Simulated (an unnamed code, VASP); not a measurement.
**Two plane-wave programs on GeS2**

Contents of INCAR:

```
SYSTEM = GeS2
PREC     = Accurate       ! precision mode
ENCUT    = 520            ! plane-wave cutoff, eV
EDIFF    = 1E-7           ! SCF threshold, eV
ISMEAR   = -1             ! smearing method
SIGMA    = 0.15           ! smearing width, eV
LREAL    = .FALSE.        ! projectors in reciprocal space
LASPH    = .TRUE.         ! aspherical terms in the spheres
NELM     = 100            ! most SCF steps
ALGO     = Normal         ! electronic algorithm
ISIF     = 2              ! what is computed and relaxed
LWAVE    = .FALSE.        ! write WAVECAR
LCHARG   = .FALSE.        ! write CHGCAR
NBANDS   = 20             ! bands
```

Contents of KPOINTS:

```
regular mesh
0
G
  12 12 12
  0 0 0
```

POSCAR

```
GeS2
1.0
    0.0000000000      3.0695000000      3.0695000000
    3.0695000000      0.0000000000      3.0695000000
    3.0695000000      3.0695000000      0.0000000000
Ge S
1 2
Direct
    0.0000000000      0.0000000000      0.0000000000
    0.2500000000      0.2500000000      0.2500000000
    0.7500000000      0.7500000000      0.7500000000
```

Input for the unnamed code:

```yaml
crystal:
  lattice:
    - [0.0, 3.0695, 3.0695]
    - [3.0695, 0.0, 3.0695]
    - [3.0695, 3.0695, 0.0]
  atoms:
    - { symbol: Ge, position: [0.0, 0.0, 0.0] }
    - { symbol: S, position: [0.25, 0.25, 0.25] }
    - { symbol: S, position: [0.75, 0.75, 0.75] }
basis:
  ecutwfc: 420
kpoints:
  mp_grid: { grid: [12, 12, 12] }
hamiltonian:
  xc: lda
scf:
  occupations: { method: fermi_dirac, width: 0.15 }
output:
  forces: true
  stress: true
  eigenvalues: true
```

Alike in both runs: task single point; functional LDA; k mesh 12 × 12 × 12; occupations fermi-dirac, width 0.15 eV; no spin polarisation.

|  | VASP | unnamed code |
| --- | --- | --- |
| version | VASP 6.6.1 | unnamed code |
| potentials or method | VASP PAW LDA potentials, release 64 (Ge_d, S) | scalar-relativistic, plane waves, PAW |
| plane-wave cutoff (eV) | 520 | 420 |
| valence electrons in the cell | 26 | 26 |

|  | VASP | unnamed code | unnamed code less VASP |
| --- | --- | --- | --- |
| gap on the k mesh at the Fermi level (eV) | none | none | - |
| pressure (GPa) | -2.2 | -2.2 | +0.01 |

A gap of «none» marks a metal or a gap that the smearing closes.

Time and hardware:

|  | unnamed code | VASP |
| --- | --- | --- |
| wall time | 7 s | not given |
| run on | 1 thread | 1 core |
| processor | not recorded | Intel Xeon 6975P-C (Granite Rapids) |
| launch command | `dft run input.yaml --threads 1 --pin off --max-ram 1228MiB --backend cpu --events-out ev --progress --plain --runs-dir out` | `mpirun -np 1 vasp_std > vasp.out` |

Each time is that of a single run on a host shared with other jobs, which can slow it. A run may also have computed things that aren't shown. The unnamed code was a development build. These times show the scale of the cost.
